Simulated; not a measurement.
This Si5GeC6 structure is the end of a relaxation. The cell was found from a structure generator's guess, not taken from experiment.

The calculation used DFT PBE, scalar-relativistic, plane waves, PAW. Cutoff 420 eV, Γ-centred mesh, Gaussian smearing, no spin polarisation.

```xyz
12
Lattice="3.1178 0.0000 0.0000 -1.5589 2.7001 0.0000 0.0000 0.0000 15.3652" Properties=species:S:1:pos:R:3 pbc="T T T"
Si    1.5589    0.9000    0.0812
Si    1.5589    0.9000    5.1485
Si    1.5589    0.9000   10.2115
Si    0.0000    0.0000    2.6153
Si    0.0000    0.0000    7.6819
Ge    0.0000    0.0000   12.8222
C     1.5589    0.9000    1.9901
C     1.5589    0.9000    7.0563
C     1.5589    0.9000   12.1062
C     0.0000    0.0000    4.5231
C     0.0000    0.0000    9.5893
C     0.0000    0.0000   14.8318
```

Formation energies are uncorrected and refer to the elements' standard structures at the same level.

Task: What space group does it have?

Result: P3m1 (No. 156), with Si and Ge ordered on wurtzite sites. Conventional cell: a = 3.118 Å, c = 15.365 Å. Around Si on its first site lie 4 C at 1.90–1.91 Å; around Si on its second site lie 4 C at 1.91 Å; Ge has 4 C at 1.94–2.01 Å; around C on its first site lie 4 Si at 1.91 Å; 8 more sites not described.

Task: What is its formation energy per atom?

Result: −0.082 eV/atom. Whether it is stable depends on the other phases of the system, which aren't compared here.

Task: Is it a metal?

Result: No, the gap on the 12×12×2 mesh is 2.16 eV.

The last run used a 12×12×2 mesh (in the run's order of axes) for its 12-atom cell and Gaussian smearing of 0.02 eV. Kohn–Sham gaps at this level usually fall short of measured ones. The reference form of C is held partly by dispersion forces, which this level lacks. Symmetry constrained the relaxation, so the result can be a saddle point.

Wall time of the runs with 12 atoms in the input, where recorded: PBE single point, 0.74 s; PBE cell relaxation, 7 s. They ran on 4 threads of Intel Xeon 6975P-C (Granite Rapids). Launch command: `dft run input.yaml --threads 4 --pin off --max-ram 8192MiB --backend cpu --events-out ev --progress --plain --runs-dir out`. The times give a sense of scale, and aren't a controlled comparison. The hosts were shared, and the program was a development build.
